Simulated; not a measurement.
GePd:

```
CELL_PARAMETERS angstrom
3.17167 0.00000 0.00000
0.00000 3.17167 0.00000
0.00000 0.00000 3.17167
ATOMIC_POSITIONS crystal
Ge 0.00000 0.00000 0.00000
Pd 0.50000 0.50000 0.50000
```

The cell was built by a generator and needn't be a form met in nature.

```yaml
Program: an electronic-structure code
Task: relaxation of cell and atoms
Functional: r2SCAN
Dispersion: rVV10
Potentials_or_basis: built-in PAW
Cutoff: "500 eV (not typed: the program's choice for these potentials)"
k_mesh: 8 × 8 × 8
Occupations: fermi-dirac, width 0.05 eV
Spin: no spin polarisation
```

At the start: volume 15.95 Å³/atom.

**Question.** How do energy, volume and symmetry change on relaxing?

**Answer.** It ends after 5 steps and the volume is 15.34 Å³/atom (-3.8 %); space group Pm-3m (No. 221, to 0.05 Å).

The path:
```
step  energy change (eV)  largest force (eV/Å)  volume (Å³)
   1              0.0000                0.0000        31.91
   2             -0.0119                0.0000        29.84
   3             -0.0218                0.0000        30.74
   4             -0.0219                0.0000        30.69
   5             -0.0207                0.0000        30.69
```

Final structure:
```
Ge Pd
1.0
     3.13075    0.00000    0.00000
     0.00000    3.13075    0.00000
     0.00000    0.00000    3.13075
Ge Pd
1 1
Direct
  0.00000 0.00000 0.00000
  0.50000 0.50000 0.50000
```

Caveat: the plane-wave basis is chosen anew once the cell has moved, so the energies of steps on either side of that aren't comparable; pairwise dispersion overbinds metals, which lowers pressure and volume; the PAW data sets come from PBE, with cores solved anew for the run's functional, which leaves a small shift of forces and pressure.

Timing: the run behind this (2 atoms in its input) took 13 s (wall time) on 2 threads of Arm Neoverse V1, with a peak memory of 0.36 GiB. Launch command: `dft run input.yaml --threads 2 --pin off --max-ram 5632MiB --backend cpu --events-out ev --progress --plain --runs-dir out`. The host was shared, and the program was a development build.
